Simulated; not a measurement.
Method: DFT PBE, scalar-relativistic, plane waves, PAW. All cells share a 420 eV cutoff and Γ-centred k meshes spaced about 0.3 Å⁻¹ or finer (0.25 for metals, 2π included). No spin polarisation.

Relaxed forms of LaAgSO:

Cell 1.

Space group P4/nmm:1 (No. 129). a = 4.089 Å, b = 4.089 Å, c = 9.100 Å, α = 90.00°, β = 90.00°, γ = 90.00°
```tsv
atom	site	symmetry	x	y	z
La	2c	4mm	0.0000	0.5000	0.8648
Ag	2b	-4m2	0.0000	0.0000	0.5000
S	2c	4mm	0.5000	0.0000	0.6924
O	2a	-4m2	0.5000	0.5000	0.0000
```

Cell 2.

Space group R3m:H (No. 160). a = 4.140 Å, b = 4.140 Å, c = 16.123 Å, α = 90.00°, β = 90.00°, γ = 120.00°
```json
{"atom": "La", "site": "3a", "symmetry": "3m", "x": "0.6667", "y": "0.3333", "z": "0.1126"}
{"atom": "Ag", "site": "3a", "symmetry": "3m", "x": "0.0000", "y": "0.0000", "z": "0.2830"}
{"atom": "S", "site": "3a", "symmetry": "3m", "x": "0.6667", "y": "0.3333", "z": "0.3081"}
{"atom": "O", "site": "3a", "symmetry": "3m", "x": "0.3333", "y": "0.6667", "z": "0.1296"}
```

Cell 3.

Space group R-3m:H (No. 166). a = 4.135 Å, b = 4.135 Å, c = 31.812 Å, α = 90.00°, β = 90.00°, γ = 120.00°
```json
{"atom": "La", "site": "6c", "symmetry": "3m", "x": "0.6667", "y": "0.3333", "z": "0.9526"}
{"atom": "Ag", "site": "6c", "symmetry": "3m", "x": "0.3333", "y": "0.6667", "z": "0.8608"}
{"atom": "S", "site": "6c", "symmetry": "3m", "x": "0.3333", "y": "0.6667", "z": "0.7736"}
{"atom": "O", "site": "6c", "symmetry": "3m", "x": "0.0000", "y": "0.0000", "z": "0.6940"}
```

Their energies and Kohn–Sham gaps, in order of energy:

| row | ΔE (meV/atom) | gap on mesh (eV) |
| --- | --- | --- |
| a | 0 | 1.33 |
| b | 18 | 1.57 |
| c | 208 | 0.98 |

Problem. Which row belongs to which cell?

Solution. Row a is cell 1, row b is cell 3, row c is cell 2. Counting O or S atoms around Ag and La (for each partner element, those within 1.25 times its shortest distance or 1.15 times the sum of covalent radii, where it is the nearest in units of that sum or under 1.3; a plus sign parts groups by distance over the sum of covalent radii): cell 1 (P4/nmm, 19.0 Å³/atom) has La 4+4+1, Ag 4; cell 2 (R3m, 19.9 Å³/atom) has La 3+4, Ag 3; cell 3 (R-3m, 19.6 Å³/atom) has La 7, Ag 4.

Gaps are read on each cell's k mesh and can be smaller between its points; Kohn–Sham gaps at this level usually fall short of measured ones. With atoms moved at random, cell 1 came back, yet its phonons dip to 13i cm⁻¹, so its stability is open. Other cells relaxed within their symmetry can be saddle points.

Wall times, where recorded: PBE cell relaxation (3 runs, 4 to 8 atoms), 3.1 to 12 min each on one thread; PBE phonon run, 17 min on 3 threads. They ran on Arm Neoverse V1. Launch command of the longest: `dft run input.yaml --threads 3 --pin off --max-ram 7680MiB --backend cpu --events-out ev --progress --plain --runs-dir out`. Each time covers all that its run computed. The hosts were shared, and the program was a development build.
